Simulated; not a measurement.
ZrRe₂: from a trial structure to a relaxed crystal

The calculation used DFT PBE, scalar-relativistic, plane waves, PAW. Cutoff 420 eV, Γ-centred k mesh, Gaussian smearing, no spin polarisation in the final step.

ZrRe₂ was placed on the sites of a reported TbCd2 cell (P6/mmm, No. 191), with Zr in place of Tb, Re in place of Cd, at a guessed volume.

```yaml
crystal:
  lattice:
    - [4.35785, 0.00000, 0.00000]
    - [-2.17893, 3.77401, 0.00000]
    - [0.00000, 0.00000, 3.06516]
  atoms:
    - { symbol: Zr, position: [0.00000, 0.00000, 0.00000] }
    - { symbol: Re, position: [0.33333, 0.66667, 0.50000] }
    - { symbol: Re, position: [0.66667, 0.33333, 0.50000] }
```

Steps on the 6×6×6 mesh (3 atoms). 5 of 5 steps are shown, and the free energy counts from the last. Trial steps that were taken back and renewals of the plane-wave basis can be among the rows.

| step | ΔF (meV/atom) | V (Å³/atom) | P (GPa) |
| --- | --- | --- | --- |
| 1 | 60.7 | 16.80 | 15.01 |
| 2 | 40.6 | 18.74 | -11.26 |
| 3 | 1.4 | 17.67 | -0.73 |
| 4 | 0.6 | 17.65 | -0.02 |
| 5 | 0.0 | 17.65 | -0.02 |

Steps on the 12×12×16 mesh (3 atoms). 4 of 6 steps are shown, and the free energy counts from the last.

| step | ΔF (meV/atom) | V (Å³/atom) | P (GPa) |
| --- | --- | --- | --- |
| 1 | 2.2 | 17.65 | -0.33 |
| 2 | 1.3 | 17.35 | 1.87 |
| 3 | 0.1 | 17.58 | -0.69 |
| 6 | 0.0 | 17.54 | 0.00 |

A final relaxation ran on a 12×12×16 mesh. The relaxed crystal, P6/mmm (No. 191):

```
Zr Re
1.0
     4.51585    0.00000    0.00000
    -2.25793    3.91084    0.00000
     0.00000    0.00000    2.97955
Zr Re
1 2
Direct
  0.00000 0.00000 0.00000
  0.33333 0.66667 0.50000
  0.66667 0.33333 0.50000
```

```
Volume per atom          : 17.54 Å³
Density                  : 14.63 g/cm³
Energy over the elements : 0.25 eV/atom
Gap on the 12×12×16 mesh : 0 eV (a metal)
```

The zero of energy is the elements' standard structures at the same level; no fitted shifts are applied.

The final run used a 12×12×16 mesh on its 3-atom cell and 0.10 eV smearing. For metals, differences of a few meV/atom aren't resolved. Spin–orbit coupling is left out.

Symmetry constrained the relaxation, so the result can be a saddle point.

Cost: 3 runs of about 0.7 core-minutes in all, on Intel Xeon 6975P-C (Granite Rapids) (shared hosts).